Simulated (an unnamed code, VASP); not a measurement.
MgH2 in VASP and in the unnamed code

```
Mg H
1.0
     3.94495    0.00000    0.00000
     0.00000    3.94495    0.00000
     0.00000    0.00000    4.74306
Mg H
2 4
Direct
  0.50000 0.00000 0.06735
  0.00000 0.50000 0.06735
  0.87754 0.87754 0.25942
  0.12246 0.12246 0.25942
  0.12246 0.87754 0.25942
  0.87754 0.12246 0.25942
```

Alike in both runs: task relaxation of cell and atoms; functional PBE; k mesh 4 × 4 × 4; occupations gaussian, width 0.1 eV; no spin polarisation.

|  | VASP | unnamed code |
| --- | --- | --- |
| version | VASP 6.6.1 | unnamed code |
| potentials or method | VASP PAW PBE potentials, release 64 (Mg, H) | scalar-relativistic, plane waves, PAW |
| plane-wave cutoff (eV) | 600 | 420 |
| valence electrons in the cell | 8 | 24 |

|  | VASP | unnamed code | unnamed code less VASP |
| --- | --- | --- | --- |
| gap on the k mesh at the Fermi level, each at its own relaxed structure (eV) | none | none | - |
| relaxed volume (Å³/atom) | 9.41 | 9.46 | +0.054 |
| relaxed cell length with the largest relative difference (Å) | 4.561 | 4.574 | +0.0129 |
| energy change over the relaxation (meV/atom) | -808 | -808 | -0.6 |

A gap of «none» marks a metal or a gap that the smearing closes. The two sets of potentials don't hold the same shells in valence.

Caveats: the k mesh is coarse (spacing up to 0.40 Å⁻¹), so the values aren't converged; the volume moved by over 15 % (VASP).

Time and hardware:

- unnamed code: 29 s of wall time on 1 thread of an Intel Xeon Platinum 8581C (Emerald Rapids), started by `dft run input.yaml --threads 1 --pin off --max-ram 2560MiB --backend cpu --events-out ev --progress --plain --runs-dir out`.

Each run was timed once on a shared host, so it is rough. The unnamed code's time covers its whole relaxation, of 20 steps. The unnamed code was a development build. These times show the scale of the cost.
